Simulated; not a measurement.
## LaSe: energy above zero pressure cell and dispersion energy against volume per atom

Plane-wave density functional theory, PAW datasets, Gaussian smearing 0.05 eV: one cell with all forces under 0.002 eV/angstrom; stress (xx yy zz yz xz xy) and pressure positive in compression; spin moments; energy counted from the lowest of this functional's runs near zero pressure. The results are calculated, by an electronic-structure code.

Cell of the first row (space group Fm-3m, No. 225):
```
LaSe
1.0
      0.0000     2.9754     2.9754
      2.9754     0.0000     2.9754
      2.9754     2.9754     0.0000
La Se
1 1
Direct
  0.50000 0.50000 0.50000
  0.00000 0.00000 0.00000
```

Settings of every row: functional PBE; exact exchange fraction 0; fraction rule fixed; exchange screening 0 Å⁻¹; dispersion D3(BJ); spin treatment none; moment partition spheres; spin axis none; wave cutoff 420 eV; k mesh 6x6x6; SCF start atoms; lower state search light; symmetry use detected.

Atom first moment, atom hubbard u: 0 on all atoms.

Limits: no spin-orbit coupling, which matters for these elements.

| row | volume per atom (Å³) | energy above zero pressure cell (meV per atom) | dispersion energy (meV per atom) | pressure (GPa) |
| --- | --- | --- | --- | --- |
| 1 | 26.341 | 11.05 | -449.5 | 3.37 |
| 2 | 26.89 | ? | ? | ? |
| 3 | 27.439 | 0 | -430.6 | 0 |
| 4 | 27.543 | 0.09 | -428.8 | -0.28 |
| 5 | 27.653 | 0.4 | -427 | -0.57 |
| 6 | 27.987 | 2.5 | -421.7 | -1.42 |
| 7 | 28.536 | 9.61 | -413.2 | -2.69 |

Question: what energy above zero pressure cell and dispersion energy should row 2 give?

Worked fit of energy above zero pressure cell. Take u = (V_r/V)^(2/3) − 1 with V_r = 27.598 Å³ an atom, which is twice the finite (Eulerian) strain; such expansions in the strain, on which the Birch-Murnaghan equation of state is built, carry the rest volume and the bulk modulus. The shown rows have u = 0.03157, 0.00386, 0.00133, -0.00133, -0.00929, -0.02204. Least squares give energy above zero pressure cell = 0.22 − 112.95 × u + 14303 × u² + 4456 × u³ meV per atom; a parabola predicts inner rows, each left out in turn, worse (root mean square 0.016 against 0.0058 meV per atom). The rows lie off it by 0.00, 0.00, -0.01, 0.00, 0.00, 0.00. Its lowest point lies at u = 0.0039, or V = 27.44 Å³ an atom, and the curvature there gives the bulk modulus at fixed shape and fractions, B = (4/9)(1 + u)² E″(u)/V = 75.1 GPa. The withheld row has u = 0.01748, so the fit gives 0.22 − 112.95 × (0.01748) + 14303 × (0.01748)² + 4456 × (0.01748)³ = 2.64 meV per atom.

The calculation gave 2.64 meV per atom. The fit meets it to the printed digit.

Worked fit of dispersion energy. Take u = (V_r/V)^(2/3) − 1 with V_r = 27.598 Å³ an atom, which is twice the finite (Eulerian) strain; such expansions in the strain, on which the Birch-Murnaghan equation of state is built, carry the rest volume and the bulk modulus. The shown rows have u = 0.03157, 0.00386, 0.00133, -0.00133, -0.00929, -0.02204. Least squares give dispersion energy = −427.93 − 674.6 × u − 273 × u² meV per atom; a straight line predicts inner rows, each left out in turn, worse (root mean square 0.089 against 0.054 meV per atom). The rows lie off it by 0.0, -0.1, 0.0, 0.0, 0.0, 0.0. The withheld row has u = 0.01748, so the fit gives −427.93 − 674.6 × (0.01748) − 273 × (0.01748)² = -439.8 meV per atom.

The calculation gave -439.8 meV per atom. The fit meets it to the printed digit.

The other values of row 2: pressure 1.59 GPa.

Timing: 7 timed runs behind this (inputs of 2 atoms) took 0.36 to 0.39 s of wall time each (median 0.36 s), on 4 threads of Intel Xeon Platinum 8488C (Sapphire Rapids). Launch command: `dft run input.yaml --threads 4 --pin off --max-ram 6144MiB --backend cpu --events-out ev --progress --plain --runs-dir out`. The hosts were shared, and the program was a development build.
